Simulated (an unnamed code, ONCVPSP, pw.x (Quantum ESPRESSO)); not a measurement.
**Equation-of-state test of one ONCV potential (tungsten (W))**

* Element: tungsten (W)
* Generator: ONCVPSP 4.0.1.1 (patched build)
* Type: optimised norm-conserving Vanderbilt (ONCV)
* Functional: PBEsol
* Relativity: scalar-relativistic
* Frozen core: [Xe] 4f14
* Valence charge: 6
* Reference configuration: 5d4 6s2
* Partial waves: 6s: rc 2.80 bohr, ncon 4, nbas 7, qcut 2.2 1/bohr, 2 projectors, debl 1 Ha; p scattering state at 0.07 Ha: rc 3.00 bohr, ncon 4, nbas 8, qcut 2.7 1/bohr, 2 projectors, debl 3.5 Ha; 5d: rc 2.60 bohr, ncon 5, nbas 9, qcut 7.1 1/bohr, 2 projectors, debl 0.5 Ha
* Local potential: polynomial inside 2.60 bohr (lpopt 5, dvloc0 6 Ha)
* Core correction: Teter function, fcfact 3, rcfact 1.4

In the p channel the program set the typed energies aside and used 0.050, 3.550 Ha.

Crystal test: fcc W in pw.x 7.5, no spin, 14³ k-points, Fermi–Dirac smearing 0.01 Ry, cutoffs 50/200 Ry. The reference is all-electron LAPW (unnamed code) with the same functional, mesh and smearing; V0 and B0 come from Birch–Murnaghan fits to the pressures at five volumes. Errors are pseudo minus all-electron; Δ is the rms difference of the E(V) curves that follow from these fits, minima aligned, over ±6 % about the mean V0. Mesh and smearing are coarse, so the numbers serve the comparison and aren't converged zero-temperature values; the lattice is a test structure that the element need not adopt.

All-electron: a0 = 4.000 Å (V0 = 16.00 Å³/atom), B0 = 298.8 GPa.

Question: How far does the potential miss the all-electron equation of state?

Answer: mean pressure error (GPa): +14.61; a0 (Å): 4.058; a0 error (%): +1.44; B0 error (%): +2.1; Δ (meV/atom): 46.9. The largest radius (3.00 bohr) exceeds half the bond length (2.67 bohr), so the spheres overlap, which is one possible source of error among others. This is a poor potential for the solid.

```json
{"V (Å³/atom)": "15.195", "P all-electron (GPa)": "17.15", "P pseudo (GPa)": "35.31"}
{"V (Å³/atom)": "15.595", "P all-electron (GPa)": "8.12", "P pseudo (GPa)": "24.27"}
{"V (Å³/atom)": "15.995", "P all-electron (GPa)": "0.14", "P pseudo (GPa)": "14.54"}
{"V (Å³/atom)": "16.395", "P all-electron (GPa)": "-6.90", "P pseudo (GPa)": "5.96"}
{"V (Å³/atom)": "16.795", "P all-electron (GPa)": "-13.11", "P pseudo (GPa)": "-1.60"}
```

Question: At the middle volume, how do free energy and pressure move when the wave cutoff is lowered (ecutrho kept at four times it)?

Answer:

| cutoff (Ry) | shift of F (meV/atom) | shift of P (GPa) |
| --- | --- | --- |
| 22 | +765.9 | -33.88 |
| 30 | +40.8 | -2.82 |
| 40 | +1.8 | +0.04 |

The run at the middle volume (104 k-points, 9 iterations) took about 8.2 s on one core of a shared host (AMD EPYC 7R43 64-Core Processor, 256 threads, 1004 GiB, load 68).
